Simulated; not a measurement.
Level of theory: DFT PBE, scalar-relativistic, plane waves, PAW. Cutoff 420 eV, Γ-centred meshes of about 0.25 Å⁻¹ or finer for metals and 0.3 Å⁻¹ for insulators (2π included), Gaussian smearing. Collinear spin where magnetic atoms keep a moment.

These are static total energies at zero pressure.

Two relaxed structures of NiF3:

1. (ferromagnetic moments up to 1.8 μB)

```cif
data_structure
_symmetry_space_group_name_H-M 'P6/mmm'
_symmetry_Int_Tables_number 191
_cell_length_a 3.7616
_cell_length_b 3.7616
_cell_length_c 3.7603
_cell_angle_alpha 90.000
_cell_angle_beta 90.000
_cell_angle_gamma 120.000
_cell_volume 46.08
loop_
_atom_site_label
_atom_site_type_symbol
_atom_site_symmetry_multiplicity
_atom_site_Wyckoff_symbol
_atom_site_fract_x
_atom_site_fract_y
_atom_site_fract_z
_atom_site_occupancy
Ni1 Ni 1 a 0.00000 0.00000 0.00000 1
F1 F 1 b 0.00000 0.00000 0.50000 1
F2 F 2 c 0.33333 0.66667 0.00000 1
```

2. (ferromagnetic moments up to 1.8 μB)

```cif
data_structure
_symmetry_space_group_name_H-M 'I4/mmm'
_symmetry_Int_Tables_number 139
_cell_length_a 3.1352
_cell_length_b 3.1352
_cell_length_c 12.0163
_cell_angle_alpha 90.000
_cell_angle_beta 90.000
_cell_angle_gamma 90.000
_cell_volume 118.11
loop_
_atom_site_label
_atom_site_type_symbol
_atom_site_symmetry_multiplicity
_atom_site_Wyckoff_symbol
_atom_site_fract_x
_atom_site_fract_y
_atom_site_fract_z
_atom_site_occupancy
Ni1 Ni 2 b 0.50000 0.50000 0.00000 1
F1 F 2 a 0.00000 0.00000 0.00000 1
F2 F 4 e 0.00000 0.00000 0.35638 1
```

Question: Which is lower in energy, and by how much?

Answer: They are level within the accuracy (5 meV/atom apart, with cell 1 the lower in these runs). Cell 1 has the anti-Li3N type, space group P6/mmm (No. 191), 11.5 Å³/atom and no gap on its mesh; cell 2 has space group I4/mmm (No. 139), 14.8 Å³/atom and no gap. Counting F atoms around Ni (those within 1.25 times the shortest such distance or 1.15 times the sum of covalent radii; a plus sign parts nearer from farther groups), cell 1 has Ni 2+6 and cell 2 has Ni 2. In cell 1, Ni is surrounded by 2 F at 1.88 Å and 6 F at 2.17 Å; F on a site of symmetry 6/mmm has 2 Ni at 1.88 Å; F on a site of symmetry -6m2 is surrounded by 3 F at 2.17 Å and 3 Ni at 2.17 Å. In cell 2, Ni is surrounded by 2 F at 1.73 Å and 4 F at 2.22 Å; F on a site of symmetry 4/mmm is surrounded by 4 Ni at 2.22 Å; around F on a site of symmetry 4mm lies 1 Ni at 1.73 Å. Both come from trial cells of a structure search, whose lowest cell (R-3, 11.4 Å³/atom) lies 0.39 eV/atom below the lower of the two.

For metals, differences of a few meV/atom aren't resolved. Weakly bound directions are ill-defined at this level, which has no dispersion term (I4/mmm), and this can change margins and order among such cells. No Hubbard U is applied to the open shell of Ni. Another magnetic order may lie lower. In such compounds a missing gap is often an artefact of a semilocal functional without U, since the open shell pins the Fermi level. Cells relaxed within their symmetry can be saddle points. Some candidate types were left out of the draw beforehand, so a known form may be missing.

Timing: 3 of the runs behind this (PBE cell relaxation; inputs of 4 to 8 atoms) needed 3.4 to 29 min of wall time each, on 1 to 4 threads of Intel Xeon at 2.7 GHz. Launch command of the longest: `dft run input.yaml --threads 1 --pin off --max-ram 2560MiB --backend cpu --events-out ev --progress --plain --runs-dir out`. The hosts were shared, so the times are rough. The program was a development build.
